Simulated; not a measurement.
**Structures of Sr$_{3}$Ni: which is lowest?**

Plane-wave DFT with scalar-relativistic PAW potentials, cutoff 420 eV, Γ-centred meshes chosen by cell and gap, Gaussian smearing with energies taken to zero width. Every cell was relaxed (cell and atoms) in a run of its own, within the symmetry of its start. Functional: PBE.

Relaxed structures (starts from databases or built by putting these elements on another compound's sites):
A. Pm-3n, 8 atoms in the computed cell, a = 6.691 Å; sites (symmetry × multiplicity) Sr -4m.2 × 6, Ni m-3. × 2; start: built
B. Pm-3m, 4 atoms in the computed cell, a = 5.269 Å; sites (symmetry × multiplicity) Sr 4/mm.m × 3, Ni m-3m × 1; start: built

Q: Rank them by energy. Could pressure change the order?

A:
| structure | group | E − E(lowest) (meV/atom) | V (Å³/atom) | gap on mesh (eV) |
| --- | --- | --- | --- | --- |
| B | Pm-3m | 0.0 | 36.58 | 0.00 |
| A | Pm-3n | 74 | 37.45 | 0.00 |

B is lowest, 74 meV/atom under A. The lowest is also the densest of these, so pressure wouldn't bring one of the others in at first order. Other structures may lie lower than all of these, and vibrations aren't counted.

Spin polarisation was left out, and a magnetic state may lie lower.

Cost: of two timed runs behind this (PBE cell relaxation; inputs of 4 to 8 atoms), the shorter took 26 s of wall time and the longer 79 s, on one thread of Arm Neoverse V2. Launch command: `dft run input.yaml --threads 1 --pin off --max-ram 2560MiB --backend cpu --events-out ev --progress --plain --runs-dir out`. The hosts were shared, and the program was a development build.
